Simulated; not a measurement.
Calculated with an electronic-structure code: FeN, relaxation

Input:

```yaml
crystal:
  lattice:
    - [0.0, 2.08371316, 2.08371316]
    - [2.08371316, 0.0, 2.08371316]
    - [2.08371316, 2.08371316, 0.0]
  atoms:
    - { symbol: Fe, position: [0.0, 0.0, 0.0], spin: 5.0 }
    - { symbol: "N", position: [0.5, 0.5, 0.5] }
  symmetry: { detect: false, time_reversal: true }
kpoints:
  mp_grid: { grid: [10, 10, 10], shift: [0, 0, 0] }
magnetization:
  spin_polarized: true
scf:
  occupations: { method: fermi_dirac, width: 0.0716 }
  lower_state_search: "off"
hamiltonian:
  pseudopotentials: { kind: paw }
  xc: pbe
  hubbard:
    projectors: all-electron-ortho-atomic
    sites: [{ species: Fe, l: d, u_eff: 4.02 }]
basis:
  ecutwfc: 420
  fft_grid_basis: typed
relax:
  max_steps: 60
  cell: { p_target: 0.0 }
output:
  forces: true
  stress: true
  eigenvalues: true
  bader: true
  populations: true
  elf: true
  write_potential: true
  volumetric_format: npy
  dos:
    e_range: [-12, 8]
    de: 0.05
    projected: { site_lists: { Fe: [Fe], "N": ["N"] } }
  write_density: true
checkpoint:
  read: saved_state
```

Launch command:

```bash
dft run input.yaml --threads 2 --pin off --max-ram 4096MiB --backend cpu --events-out ev --progress --plain --runs-dir out
```

Origin of the cell: a known structure type with other elements, at an estimated volume, so it need not be a known compound.

The saved state is a converged single point of the same cell, with its larger moments on Fe1 up.

The program first moved the atoms by about 0.01 Å at random, to leave a saddle point that the symmetry would hold.

Steps («new basis» is an SCF on plane waves selected anew at the same cell):

```json
{"step": "1", "ΔF (meV/atom)": "0.0", "max force component (eV/Å)": "0.147", "P (GPa)": "12.89", "volume (Å³)": "18.09", "SCF iterations": "6", "step was": "accepted"}
{"step": "2", "ΔF (meV/atom)": "-18.0", "max force component (eV/Å)": "0.108", "P (GPa)": "6.08", "volume (Å³)": "18.65", "SCF iterations": "7", "step was": "accepted"}
{"step": "3", "ΔF (meV/atom)": "-22.7", "max force component (eV/Å)": "0.058", "P (GPa)": "0.49", "volume (Å³)": "19.18", "SCF iterations": "7", "step was": "accepted"}
{"step": "4", "ΔF (meV/atom)": "-22.7", "max force component (eV/Å)": "0.036", "P (GPa)": "-0.04", "volume (Å³)": "19.23", "SCF iterations": "6", "step was": "accepted"}
{"step": "5", "ΔF (meV/atom)": "-22.8", "max force component (eV/Å)": "0.000", "P (GPa)": "0.00", "volume (Å³)": "19.23", "SCF iterations": "6", "step was": "accepted"}
{"step": "6", "ΔF (meV/atom)": "-22.8", "max force component (eV/Å)": "0.000", "P (GPa)": "0.00", "volume (Å³)": "19.23", "SCF iterations": "6", "step was": "accepted"}
{"step": "7", "ΔF (meV/atom)": "-25.3", "max force component (eV/Å)": "0.000", "P (GPa)": "0.33", "volume (Å³)": "19.23", "SCF iterations": "7", "step was": "new basis"}
{"step": "8", "ΔF (meV/atom)": "-25.2", "max force component (eV/Å)": "0.008", "P (GPa)": "-0.21", "volume (Å³)": "19.29", "SCF iterations": "6", "step was": "accepted"}
{"step": "9", "ΔF (meV/atom)": "-25.3", "max force component (eV/Å)": "0.000", "P (GPa)": "0.00", "volume (Å³)": "19.26", "SCF iterations": "5", "step was": "accepted"}
{"step": "10", "ΔF (meV/atom)": "-25.3", "max force component (eV/Å)": "0.000", "P (GPa)": "0.00", "volume (Å³)": "19.26", "SCF iterations": "6", "step was": "new basis"}
```

Step 1, with forces in eV/Å:

```xyz
2
Lattice="0.000 2.084 2.084 2.084 0.000 2.084 2.084 2.084 0.000" Properties=species:S:1:pos:R:3:forces:R:3 pbc="T T T" step=1
Fe    0.001   -0.010   -0.002    0.005    0.147    0.048
N     2.086    2.093    2.088   -0.005   -0.147   -0.048
```

Step 2, with forces in eV/Å:

```xyz
2
Lattice="-0.030 2.090 2.090 2.090 -0.030 2.090 2.090 2.090 -0.030" Properties=species:S:1:pos:R:3:forces:R:3 pbc="T T T" step=2
Fe    0.001   -0.008   -0.002    0.005    0.108    0.037
N     2.076    2.082    2.078   -0.005   -0.108   -0.037
```

Step 3, with forces in eV/Å:

```xyz
2
Lattice="-0.033 2.108 2.108 2.108 -0.033 2.108 2.108 2.108 -0.033" Properties=species:S:1:pos:R:3:forces:R:3 pbc="T T T" step=3
Fe    0.001   -0.005   -0.001    0.003    0.058    0.020
N     2.094    2.096    2.095   -0.003   -0.058   -0.020
```

Step 4, with forces in eV/Å:

```xyz
2
Lattice="-0.035 2.109 2.109 2.109 -0.035 2.109 2.109 2.109 -0.035" Properties=species:S:1:pos:R:3:forces:R:3 pbc="T T T" step=4
Fe    0.001   -0.003    0.000    0.002    0.036    0.013
N     2.093    2.094    2.094   -0.002   -0.036   -0.012
```

Step 7, with forces in eV/Å:

```xyz
2
Lattice="-0.035 2.109 2.109 2.109 -0.035 2.109 2.109 2.109 -0.035" Properties=species:S:1:pos:R:3:forces:R:3 pbc="T T T" step=7
Fe    0.001    0.000    0.001    0.000    0.000    0.000
N     2.093    2.091    2.093    0.000    0.000    0.000
```

Step 8, with forces in eV/Å:

```xyz
2
Lattice="-0.036 2.110 2.111 2.111 -0.036 2.111 2.111 2.110 -0.036" Properties=species:S:1:pos:R:3:forces:R:3 pbc="T T T" step=8
Fe    0.001   -0.001    0.001    0.001    0.008    0.003
N     2.094    2.092    2.094   -0.001   -0.008   -0.003
```

Step 10, with forces in eV/Å:

```xyz
2
Lattice="-0.036 2.110 2.110 2.110 -0.036 2.110 2.110 2.110 -0.036" Properties=species:S:1:pos:R:3:forces:R:3 pbc="T T T" step=10
Fe    0.001    0.000    0.001    0.000    0.000    0.000
N     2.093    2.091    2.093    0.000    0.000    0.000
```

```
Free energy lowered by                                  : 25.3 meV/atom
Volume change                                           : 6.46 %
Final pressure                                          : 0.00 GPa
Relaxation steps listed                                 : 10
Site moments at the end (small spheres, which read low) : Fe1 +3.0 μB
Total moment                                            : 3.00 μB
```

Caveats: the displaced walk ended near the symmetry of the start; the magnetic state was chosen at the start cell and may not be the lowest after relaxing; the program displaced the start to leave a saddle point.

It ran for 110 s on 2 threads of AMD EPYC 9R45 96-Core Processor (Zen 5) (shared host), peak memory 0.8 GiB, from a saved density.
